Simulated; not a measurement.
Input

```yaml
crystal:
  lattice:
    - [4.3341471825, 0.0, 0.0]
    - [-2.1670735912, 3.7534815637, 0.0]
    - [0.0, 0.0, 2.7288528285]
  atoms:
    - { symbol: Os, position: [1.0, 1.0, 0.0] }
    - { symbol: Os, position: [0.3333333333, 0.6666666667, 0.5] }
    - { symbol: Os, position: [0.6666666667, 0.3333333333, 0.5] }
hamiltonian:
  xc: revpbe
  pseudopotentials:
    kind: paw
    paw:
      Os: "pseudopotentials/Os.paw"
basis:
  ecutwfc: 420
  fft_grid_basis: typed
kpoints:
  mp_grid: { grid: [11, 11, 15], shift: [0, 0, 0] }
magnetization:
  spin_polarized: false
scf:
  occupations: { method: fermi_dirac, width: 0.1 }
```

Terminal output

```
Engine: dft, aarch64-unknown-linux-gnu
Pseudopotentials: kind: paw
Pseudopotential: Os, paw, valence charge 16, recommended cutoff 420 eV (normal) 
Functional definition: revPBE
  parameter kappa = 1.245
  parameter beta = 0.06672455060314922
  exchange = pbe_x(kappa = kappa, mu = beta*pi^2/3)
  correlation = pbe_c(beta = beta)
Crystal: 3 atoms, lattice volume = 44.393 Å³
Basis set: ecut = 420 eV, 915 PW (Γ)
Bands: 29, of which v1, the nominal top of the filled ones, is band 24 counted from 1 (23 counted from 0)
Symmetry: 24 space group operations
Space group: P6/mmm (ITA 191), of the structure as read, at distance tolerance 3.5e-5 Å
k-points: 128 of 1815
Non-local potential: Os, projectors of the file, l = 0: 3, l = 1: 2, l = 2: 2, l = 3: 1
PAW form: soft (Blöchl's): semilocal exchange-correlation on the pseudo side does not see the compensation charge
PAW frozen core: Os, regenerated for the run's functional, and the local potential with it (the file was generated under x = pbe(κ = 0.804, μ = 0.2195149727645171), c = pbe(β = 0.06672455060314922))
PAW one-centre angular grid: Os, 590 points (default); XC on 64 Gauss nodes
Initial density: superposition of atomic densities (neutral atoms: chi_scale 0, normalization atom), corrected by the library's trained network
Initial wavefunctions: pseudopotential atomic-orbital guess
Functional: x = revpbe(κ = 1.245, μ = 0.2195149727645171), c = pbe(β = 0.06672455060314922)
SCF iter   1: F=—  HF=-34180.749781 eV  |F-HF|=—  |Δ(HF+E_count)|=         —  Δρ=1.10e-2  dr2=2.26e-2  ethr=1.77e-3  ⟨swp⟩=4.9  Hψ=12663  notcnv=0
SCF iter   2: F=—  HF=-34180.751963 eV  |F-HF|=—  |Δ(HF+E_count)|=   2.18e-3  Δρ=6.17e-3  dr2=7.79e-3  ethr=4.72e-5  ⟨swp⟩=1.2  Hψ=4777  notcnv=0
SCF iter   3: F=—  HF=-34180.753241 eV  |F-HF|=—  |Δ(HF+E_count)|=   1.28e-3  Δρ=4.00e-4  dr2=3.60e-5  ethr=1.62e-5  ⟨swp⟩=2.1  Hψ=5330  notcnv=0
SCF iter   4: F=—  HF=-34180.753261 eV  |F-HF|=—  |Δ(HF+E_count)|=   2.07e-5  Δρ=8.91e-5  dr2=2.53e-6  ethr=7.50e-8  ⟨swp⟩=2.2  Hψ=6156  notcnv=0
iter 5 did not close the SCF: its close was put off for the readings that it lacked (scf_convergence_deferred on its scf_iter line)
SCF iter   5: F=-34180.753261 eV  HF=-34180.753261 eV  |F-HF|=3.43e-9  |Δ(HF+E_count)|=   5.57e-7  Δρ=1.88e-5  dr2=6.78e-8  ethr=5.27e-9  ⟨swp⟩=2.0  Hψ=6216  notcnv=0
SCF iter   6: F=-34180.753261 eV  HF=-34180.753261 eV  |F-HF|=6.18e-10  |Δ(HF+E_count)|=   2.37e-8  Δρ=3.28e-6  dr2=2.52e-9  ethr=1.41e-10  ⟨swp⟩=1.0  Hψ=11345  notcnv=0
SCF 1 converged in 6 iterations: F = -34180.753261 eV  dr2 = 2.52e-9
SCF converged after 6 iterations
Free energy (F): -34180.753261 eV
Harris-Foulkes:  -34180.753261 eV  (|F-HF|=6.18e-10)
Internal energy: -34180.660863 eV  (E = F + TS)
E sigma→0 (E₀):  -34180.707062 eV
Entropy (-TS):   -0.092398 eV (-30.799 meV/atom)
Fermi energy:    24.579265 eV
--- Per-component energies (eV) ---
  E_band       = -263.662127
  E_kinetic    = 1683.793715
  E_local      = -2542.399637  (includes V_loc(G=0)·N_el)
  E_nonlocal   = -7.888548
  E_hartree    = 1039.624049
  E_xc         = -799.419493
  E_vxc        = -850.285729  (∫ρ·V_xc dr)
  E_paw        = -27062.771533  (= ΣΔE_a)
  E_vpaw       = -626.130310  (= ΣTr[D̂ρ^β])
  E_aug_tail   = -0.000178  (compensation charges beyond the density's cutoff)
  E_ewald      = -6491.546700
  E_core_change = -0.052537  (= ΣΔE_core)
  E_smearing   = -0.092398  (= −TS)
  E_closure    = -0.000000  (closes the sum)
  Σ components = -34180.753261   (vs F -34180.753261, Δ=0.00e0)
```

The run behind this (3 atoms in its input) needed 2.9 s on 2 threads (processor not recorded). The program was a development build.
